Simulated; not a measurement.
The calculation used DFT PBE, scalar-relativistic, plane waves, PAW. All cells share a 420 eV cutoff and Γ-centred k meshes spaced at most about 0.3 Å⁻¹ (about 0.25 or finer for metals, 2π included). No spin polarisation.

Energies over the elements count from the elements' standard structures at the same level, with no fitted energy shifts.

Temperature and zero-point effects are left out. The comparison covers the computed candidates alone. No dispersion correction is applied, so the spacing and binding between layers, chains or molecules are poorly described. Spin–orbit coupling, which can matter for Bi and Te, is left out. The reference forms of Se and Te are held partly by dispersion forces, which this level lacks.

A search for GaBiTe2Se gave 4 distinct relaxed structures. Coordination counts Se or Te atoms around Bi and Ga (for each partner element, those within 1.25 times its shortest distance or 1.15 times the sum of covalent radii, where it is the nearest in units of that sum or under 1.3; the shortest distance is added where it exceeds 1.18 times the sum of covalent radii). Cells relaxed within their symmetry can be saddle points.

Q: Which structure of GaBiTe2Se came out lowest?

A: The one with space group P3m1 (No. 156), reached from: CeZnCuP2 type (P3m1). It has a = 4.076 Å, c = 10.536 Å, 30.3 Å³/atom, no gap on the mesh. Ga is surrounded by 3 Se at 2.66 Å and 3 Te at 3.25 Å; around Bi lie 6 Te at 3.05–3.20 Å; Te on its first site is surrounded by 3 Bi at 3.05 Å; Se is surrounded by 3 Ga at 2.66 Å and 1 Te at 3.49 Å; 1 more site not described. Its energy over the elements is −0.10 eV/atom. A negative formation energy is needed for stability but isn't enough: competing phases decide. An observed structure of this formula, if there is one, may be missing.

```
Ga Bi Te Se
1.0
     4.07633    0.00000    0.00000
    -2.03816    3.53020    0.00000
     0.00000    0.00000   10.53553
Ga Bi Te Se
1 1 2 1
Direct
  0.00000 0.00000 0.57683
  0.66667 0.33333 0.99507
  0.00000 0.00000 0.17978
  0.33333 0.66667 0.78957
  0.33333 0.66667 0.45876
```

Q: How much higher is the P-6m2 structure with 31.0 Å³/atom and coordination Ga 8 from 3.1 Å, Bi 5 (reached from: random cell)?

A: 149 meV/atom. It has no gap on its mesh.

Q: How much higher is the I-4m2 structure with 41.0 Å³/atom and coordination Ga 2, Bi 4 (reached from: random cell)?

A: 0.39 eV/atom. It has no gap on its mesh.

Some candidate types were left out of the draw beforehand, so a known form may be missing.
